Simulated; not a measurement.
The calculation used an electronic-structure code, DFT PBE, scalar-relativistic, plane waves, PAW. Settings: cutoff 420 eV, Γ-centred meshes spaced at most about 0.3 Å⁻¹, and about 0.25 Å⁻¹ or finer for metals (2π included), Gaussian smearing. No spin polarisation.

Each guess is relaxed in cell and atoms at zero pressure, on a coarse mesh first where it starts far from rest and then on a converged one. The steps can't lower the symmetry of the start, but it can rise. Energies are static (0 K, no zero-point motion).

Two unrelaxed guesses for Bi2O:

A.

```yaml
crystal:
  lattice:
    - [-2.77521, 2.77521, 2.46962]
    - [2.77521, -2.77521, 2.46962]
    - [2.77521, 2.77521, -2.46962]
  atoms:
    - { symbol: Bi, position: [0.50000, 0.00000, 0.50000] }
    - { symbol: Bi, position: [0.00000, 0.50000, 0.50000] }
    - { symbol: O, position: [0.00000, 0.00000, 0.00000] }
```

B.

```yaml
crystal:
  lattice:
    - [3.70000, 0.00000, 0.00000]
    - [-1.85000, 3.20430, 0.00000]
    - [0.00000, 0.00000, 6.19636]
  atoms:
    - { symbol: Bi, position: [0.33333, 0.66667, 0.23213] }
    - { symbol: Bi, position: [0.66667, 0.33333, 0.76787] }
    - { symbol: O, position: [0.00000, 0.00000, 0.00000] }
```

**Question.** Do they relax into the same structure? If not, which is lower?

**Answer.** No. B ends lower, by 17 meV/atom. A: I4/mmm at 25.4 Å³/atom → I4/mmm at 25.5 Å³/atom; B: P-3m1 at 24.5 Å³/atom → P-3m1 (anti-cadmium iodide type) at 22.3 Å³/atom. Counting O atoms around Bi (those within 1.25 times the shortest such distance or 1.15 times the sum of covalent radii; the shortest distance is added where it is long for a bond), the end of A has Bi 2 and the end of B has Bi 3 from 2.6 Å. End of A. Conventional cell: a = 4.809 Å, c = 6.615 Å. Around Bi lie 2 O at 2.40 Å; O has 4 Bi at 2.40 Å. End of B. Conventional cell: a = 3.521 Å, c = 6.219 Å. Bi has 3 O at 2.63 Å; O has 6 Bi at 2.63 Å.

Cells without such a test can be saddle points. Shaken at random and relaxed again, the end of B falls into a cell with space group Pc (No. 7), 93 meV/atom lower, so it is a saddle point or a shallow minimum. Neither end is the lowest form computed: that has space group P3_221 (No. 154) and lies 112 meV/atom below the better end. For metals, differences of a few meV/atom aren't resolved. These runs have no spin–orbit coupling, which can matter for Bi. Some structure types and database cells were kept out of the candidates from the start, so a known form may be missing.
